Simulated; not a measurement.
All numbers below come from an electronic-structure code, DFT PBE, scalar-relativistic, plane waves, PAW. All cells share a 420 eV cutoff and Γ-centred k meshes spaced at most about 0.3 Å⁻¹ (about 0.25 or finer for metals, 2π included). No spin polarisation.

Each guess is relaxed in cell and atoms at zero pressure, on a coarse mesh first where it starts far from rest and then on a converged one. The steps can't lower the symmetry of the start, but it can rise. Energies are static (0 K, no zero-point motion).

Two unrelaxed guesses for La₃HfO:

A.

Space group Pm-3m (No. 221). a = 4.618 Å, b = 4.618 Å, c = 4.618 Å, α = 90.00°, β = 90.00°, γ = 90.00°
```tsv
atom	site	symmetry	x	y	z
La	3d	4/mm.m	0.5000	0.0000	0.0000
Hf	1b	m-3m	0.5000	0.5000	0.5000
O	1a	m-3m	0.0000	0.0000	0.0000
```

B.

Space group P6/mmm (No. 191). a = 5.824 Å, b = 5.824 Å, c = 4.977 Å, α = 90.00°, β = 90.00°, γ = 120.00°
```tsv
atom	site	symmetry	x	y	z
La	3f	mmm	0.5000	0.0000	0.0000
Hf	1b	6/mmm	0.0000	0.0000	0.5000
O	1a	6/mmm	0.0000	0.0000	0.0000
```

Question: Which guess leads to the lower structure, and by how much?

Answer: A ends lower, by 0.43 eV/atom. A: Pm-3m at 19.7 Å³/atom → Pm-3m (antiperovskite type) at 26.2 Å³/atom; B: P6/mmm at 29.2 Å³/atom → P6/mmm at 30.1 Å³/atom. Counting Hf or La atoms around O (for each partner element, those within 1.25 times its shortest distance or 1.15 times the sum of covalent radii, where it is the nearest in units of that sum or under 1.3; a plus sign parts groups by distance over the sum of covalent radii), the end of A has O 6 and the end of B has O 2+6. End of A. Conventional cell: a = 5.079 Å. La is surrounded by 2 O at 2.54 Å, 4 Hf at 3.59 Å and 8 La at 3.59 Å; Hf has 12 La at 3.59 Å; around O lie 6 La at 2.54 Å. End of B. Conventional cell: a = 6.648 Å, c = 3.936 Å. Around La lie 4 La at 3.32 Å, 2 O at 3.32 Å, 4 Hf at 3.86 Å and 2 La at 3.94 Å; Hf has 2 O at 1.97 Å, 12 La at 3.86 Å and 2 Hf at 3.94 Å; around O lie 2 Hf at 1.97 Å and 6 La at 3.32 Å.

Ends held by symmetry can be saddle points. These runs have no spin–orbit coupling, which can matter for Hf. A magnetic state wasn't ruled out in cells without spin, among them Pm-3m, P6/mmm.
